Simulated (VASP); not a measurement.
# PbSe (Fm-3m) in VASP: further runs, part 2 of 2

VASP 6.6.1. The steps go on from the part before.

### 3 Single point, PBE

This run uses another cell than the first one, of 30.02 Å³/atom.

INCAR

```
  ALGO = Normal
  EDIFF = 1E-6
  ENCUT = 500
  GGA = PE
  GGA_COMPAT = False
  ISIF = 2
  ISMEAR = 0
  LASPH = True
  LCHARG = False
  LREAL = False
  LWAVE = False
  NBANDS = 17
  NELM = 120
  PREC = Accurate
  SIGMA = 0.01
```

KPOINTS

```
k-points
0
Gamma
  6 6 6
```

POSCAR

```
PbSe
1.0
    0.0000000000      3.1080350456      3.1080350456
    3.1080350456      0.0000000000      3.1080350456
    3.1080350456      3.1080350456      0.0000000000
Pb Se
1 1
Direct
    0.0000000000      0.0000000000      0.0000000000
    0.5000000000      0.5000000000      0.5000000000
```

Potentials or basis: VASP PAW PBE potentials, release 64 (Pb_d, Se).

Started as:

```
$ cat potpaw_PBE.64/Pb_d/POTCAR potpaw_PBE.64/Se/POTCAR > POTCAR
$ mpirun -np 1 vasp_std > vasp.out
```

OUTCAR:

```text
EDIFF = 1E-6
   ENCUT = 500
   GGA = PE
   ISIF = 2
   ISMEAR = 0
   LASPH = True
   LREAL = False
   NELM = 120
   PREC = Accurate

 ion  position               nearest neighbor table
   1  0.000  0.000  0.000-   2 3.11   2 3.11   2 3.11   2 3.11   2 3.11   2 3.11
   2  0.500  0.500  0.500-   1 3.11   1 3.11   1 3.11   1 3.11   1 3.11   1 3.11

  LATTYP: Found a face centered cubic cell.
 ALAT       =     6.2160700912

  Lattice vectors:

 A1 = (   0.0000000000,   3.1080350456,   3.1080350456)
 A2 = (   3.1080350456,   0.0000000000,   3.1080350456)
 A3 = (   3.1080350456,   3.1080350456,   0.0000000000)

Analysis of symmetry for initial positions (statically):
=====================================================================
 Subroutine PRICEL returns:
 Original cell was already a primitive cell.

 Routine SETGRP: Setting up the symmetry group for a
 face centered cubic supercell.

 Subroutine GETGRP returns: Found 48 space group operations
 (whereof 48 operations were pure point group operations)
 out of a pool of 48 trial point group operations.

The static configuration has the point symmetry O_h .

Analysis of symmetry for dynamics (positions and initial velocities):
=====================================================================
 Subroutine PRICEL returns:
 Original cell was already a primitive cell.

 Routine SETGRP: Setting up the symmetry group for a
 face centered cubic supercell.

 Subroutine GETGRP returns: Found 48 space group operations
 (whereof 48 operations were pure point group operations)
 out of a pool of 48 trial point group operations.

The dynamic configuration has the point symmetry O_h .

 Subroutine INISYM returns: Found 48 space group operations
 (whereof 48 operations are pure point group operations),
 and found     1 'primitive' translations

----------------------------------------------------------------------------------------

                                     Primitive cell

  volume of cell :      60.0465

[... 97 lines left out ...]
   IMIX   =      4    mixing-type and parameters
     AMIX     =   0.40;   BMIX     =  1.00
     AMIX_MAG =   1.60;   BMIX_MAG =  1.00
  volume/ion in A,a.u.               =      30.02       202.61
  Fermi-wavevector in a.u.,A,eV,Ry     =   1.134808  2.144476 17.521425  1.287788
  Thomas-Fermi vector in A             =   2.271512
   LORBIT       =      0    0 simple, 1 ext, 2 COOP (PROOUT), +10 PAW based schemes
   GGA     = PE    functional components
   LHFCALC =     F    Hartree Fock is set to
   AEXX    =    0.0000 exact exchange contribution
   IVDW    =     0    specifies the selected vdW correction
   LEPSILON=     F    determine dielectric tensor
   LRPA    =     F    only Hartree local field effects (RPA)
 non-spin polarized calculation
 Gauss-broadening in eV      SIGMA  =   0.01
  energy-cutoff  :      500.00
  volume of cell :       60.05
 maximum number of plane-waves:      1536
   NGX = 17   NGY = 17   NGZ = 17

 number of electron      19.9999995 magnetization

 Free energy of the ion-electron system (eV)
  ---------------------------------------------------
  ext. energy  EPLUGINS =         0.00000000
  ---------------------------------------------------
  free energy    TOTEN  =        -8.20109731 eV

  energy without entropy =       -8.20109731  energy(sigma->0) =       -8.20109731

 E-fermi :   4.5766     XC(G=0):  -9.3200

 val. band max:        4.4754740297   @ k =   0.5000   0.0000   0.0000
 cond. band min:       4.9121189934   @ k =   0.5000   0.0000   0.0000
 fundamental gap:      0.4366449637
 Fermi energy:         4.5765703692

 k-point     1 :       0.0000    0.0000    0.0000
  band No.  band energies     occupation
      1     -12.2571      2.00000
      2     -12.2571      2.00000
      3     -12.2571      2.00000
      4     -12.2510      2.00000
      5     -12.2510      2.00000
      6      -8.7062      2.00000
[... 297 lines left out ...]
      4     -12.2335      2.00000
      5     -12.2200      2.00000
      6      -7.4192      2.00000
[... 9 lines left out ...]
     16      15.9778      0.00000
     17      17.1260      0.00000

------------------------ aborting loop because EDIFF is reached ----------------------------------------

  FORCE on cell =-STRESS in cart. coord.  units (eV):
  Direction    XX          YY          ZZ          XY          YZ          ZX
  --------------------------------------------------------------------------------------
  -------------------------------------------------------------------------------------
  Total       -0.0068562     -0.0068562     -0.0068562      0.0000000     -0.0000000      0.0000000
  in kB       -0.1829392     -0.1829392     -0.1829392      0.0000000     -0.0000000      0.0000000
  external PRESSURE =      -0.1829392 kB  Pullay stress =       0.0000000 kB

 VOLUME and BASIS-vectors are now :
 -----------------------------------------------------------------------------
  energy-cutoff  :      500.00
  volume of cell :       60.05
      direct lattice vectors                 reciprocal lattice vectors
     0.000000000  3.108035046  3.108035046    -0.160873347  0.160873347  0.160873347
     3.108035046  0.000000000  3.108035046     0.160873347 -0.160873347  0.160873347
     3.108035046  3.108035046  0.000000000     0.160873347  0.160873347 -0.160873347

 POSITION                                       TOTAL-FORCE (eV/Angst)
 -----------------------------------------------------------------------------------
      0.00000      0.00000      0.00000         0.000000      0.000000      0.000000
      3.10804      3.10804      3.10804        -0.000000     -0.000000     -0.000000
 -----------------------------------------------------------------------------------
    total drift:                                0.000000     -0.000000     -0.000000

  FREE ENERGIE OF THE ION-ELECTRON SYSTEM (eV)
  ---------------------------------------------------
  free  energy   TOTEN  =        -8.2010973052 eV

  energy  without entropy=       -8.2010973052  energy(sigma->0) =       -8.20109731
```

OSZICAR:

```text
N       E                     dE             d eps       ncg     rms          rms(c)
DAV:   1     0.160381503362E+03    0.16038E+03   -0.93752E+03   552   0.116E+03
DAV:   2     0.290587709536E+01   -0.15748E+03   -0.15148E+03   585   0.307E+02
DAV:   3    -0.821497650184E+01   -0.11121E+02   -0.11047E+02   660   0.879E+01
DAV:   4    -0.851062496337E+01   -0.29565E+00   -0.29546E+00   677   0.161E+01
DAV:   5    -0.852074681329E+01   -0.10122E-01   -0.10122E-01   745   0.279E+00    0.271E+00
DAV:   6    -0.820173714820E+01    0.31901E+00   -0.81758E-01   796   0.588E+00    0.147E+00
DAV:   7    -0.819788306347E+01    0.38541E-02   -0.12602E-01   645   0.165E+00    0.843E-01
DAV:   8    -0.820159438667E+01   -0.37113E-02   -0.14712E-02   634   0.126E+00    0.195E-01
DAV:   9    -0.820099937498E+01    0.59501E-03   -0.32013E-03   825   0.511E-01    0.595E-02
DAV:  10    -0.820109022209E+01   -0.90847E-04   -0.24481E-04   610   0.890E-02    0.212E-02
DAV:  11    -0.820109729981E+01   -0.70777E-05   -0.55590E-05   708   0.754E-02    0.834E-03
DAV:  12    -0.820109730522E+01   -0.54074E-08   -0.28489E-06   694   0.112E-02
   1 F= -.82010973E+01 E0= -.82010973E+01  d E =-.428642E-48
```

It took 22 s on 1 thread of Intel Xeon 8259CL, shared host; peak memory 0.18 GiB.

Results:

```
Free energy            : -8.2011 eV
Pressure               : 0.0 GPa
Band gap on the k mesh : 0.44 eV
```

Caveat: spin-orbit coupling is left out, which moves the levels of the heavy elements.

### 4 How close it comes

Step 3. Measured gap of PbSe: 0.28 eV (direct; 300 K; a printed reference work, monograph). This calculation gives 0.44 eV (+0.16 eV). 2 values of this kind are on record (0.15 to 0.28 eV); this one was drawn at random. Spin-orbit coupling on Pb, Se is left out. The value is that of PBE on a finite k mesh, which can miss the band edges, without temperature or zero-point motion.
